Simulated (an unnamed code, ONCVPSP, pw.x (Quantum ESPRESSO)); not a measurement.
# From atom to crystal: ONCV potential for H (Z = 1)

H, optimised norm-conserving Vanderbilt (ONCV), made with ONCVPSP 4.0.1.1 (patched build) (PBEsol, scalar-relativistic). Core none, reference 1s1. Waves: 1s: rc 1.05 bohr, ncon 3, nbas 8, qcut 5.8 1/bohr, 1 projector; p scattering state at 0.43 Ha: rc 1.15 bohr, ncon 4, nbas 7, qcut 6.2 1/bohr, 2 projectors, debl 1.3 Ha. Local part: polynomial inside 0.75 bohr (lpopt 5, dvloc0 4 Ha). Core correction: none.

Atomic tests: cutoffs needed: 14 Ha and 37 Ha (the cutoffs (Ha) at which the residual kinetic energy of the hardest occupied pseudo-wave falls to 1 and 0.1 mHa per electron); ghost test: no bound ghost flagged; no localised positive-energy state flagged.

Crystal test: bcc H in pw.x 7.5, no spin, 18³ k-points, Fermi–Dirac smearing 0.01 Ry, cutoffs 85/340 Ry. The reference is all-electron LAPW (unnamed code) with the same functional, mesh and smearing; V0 and B0 come from Birch–Murnaghan fits to the pressures at five volumes. Errors are pseudo minus all-electron; Δ is the rms difference of the E(V) curves that follow from these fits, minima aligned, over ±6 % about the mean V0. Mesh and smearing are coarse, so the numbers serve the comparison and aren't converged zero-temperature values; the lattice is a test structure that the element need not adopt.

| V (Å³/atom) | P all-electron (GPa) | P pseudo (GPa) |
| --- | --- | --- |
| 2.828 | 3.50 | 2.15 |
| 2.903 | 0.38 | -0.89 |
| 2.977 | -2.42 | -3.62 |
| 3.051 | -4.93 | -6.07 |
| 3.126 | -7.19 | -8.27 |

All-electron: a0 = 1.799 Å (V0 = 2.91 Å³/atom), B0 = 114.0 GPa.

Pseudopotential: mean pressure error (GPa): -1.21; a0 (Å): 1.793; a0 error (%): -0.37; B0 error (%): +1.2; Δ (meV/atom): 0.8.

Problem. At the middle volume, how do free energy and pressure move when the wave cutoff is lowered (ecutrho kept at four times it)?

Solution.

```csv
cutoff (Ry),shift of F (meV/atom),shift of P (GPa)
38,+3.1,-0.54
51,+1.8,+0.06
68,+0.8,-0.14
```

Input at the middle volume:

```
&control
  calculation='scf', prefix='x', pseudo_dir='./', outdir='./tmp', tstress=.true., disk_io='none'
/
&system
  ibrav=0, nat=1, ntyp=1, ecutwfc=85, ecutrho=340, nbnd=7,
  occupations='smearing', smearing='fd', degauss=0.01
/
&electrons
  conv_thr=1e-09, mixing_beta=0.4, electron_maxstep=70
/
ATOMIC_SPECIES
H 1.0 H.UPF
CELL_PARAMETERS angstrom
  -0.90623246 0.90623246 0.90623246
  0.90623246 -0.90623246 0.90623246
  0.90623246 0.90623246 -0.90623246
ATOMIC_POSITIONS crystal
H 0.0000 0.0000 0.0000
K_POINTS automatic
18 18 18 0 0 0
```

```bash
pw.x < H.scf.in > H.scf.out
```

Lines of the output:

```
Message from routine setup:
     using ibrav=0 with symmetry is DISCOURAGED, use correct ibrav instead
     lattice parameter (alat)  =       2.9662  a.u.
     unit-cell volume          =      20.0898 (a.u.)^3
     number of electrons       =         1.00
     number of Kohn-Sham states=            7
     kinetic-energy cutoff     =      85.0000  Ry
     charge density cutoff     =     340.0000  Ry
     scf convergence threshold =      1.0E-09
     Exchange-correlation= PBESOL
     number of k points=   195  Fermi-Dirac smearing, width (Ry)=  0.0100
     iteration #  1     ecut=    85.00 Ry     beta= 0.40
     total energy              =      -1.07173462 Ry
     estimated scf accuracy    <       0.00000049 Ry
     iteration #  2     ecut=    85.00 Ry     beta= 0.40
     total energy              =      -1.07173560 Ry
     estimated scf accuracy    <       0.00000018 Ry
     iteration #  3     ecut=    85.00 Ry     beta= 0.40
     the Fermi energy is     3.7895 ev
!    total energy              =      -1.07173560 Ry
     estimated scf accuracy    <          6.8E-12 Ry
     smearing contrib. (-TS)   =      -0.00043734 Ry
     The total energy is F=E-TS. E is the sum of the following terms:
     one-electron contribution =       0.63443406 Ry
     hartree contribution      =       0.01623531 Ry
     xc contribution           =      -0.65943705 Ry
     ewald contribution        =      -1.06253058 Ry
     convergence has been achieved in   3 iterations
          total   stress  (Ry/bohr**3)                   (kbar)     P=      -36.24
     Message from routine punch:
     Nothing written, as per user request (disk_io='none')
```

The run at the middle volume (195 k-points, 3 iterations) took about 4.7 s on one core of a shared host (Neoverse-N1, 64 threads, 124 GiB, load 55).
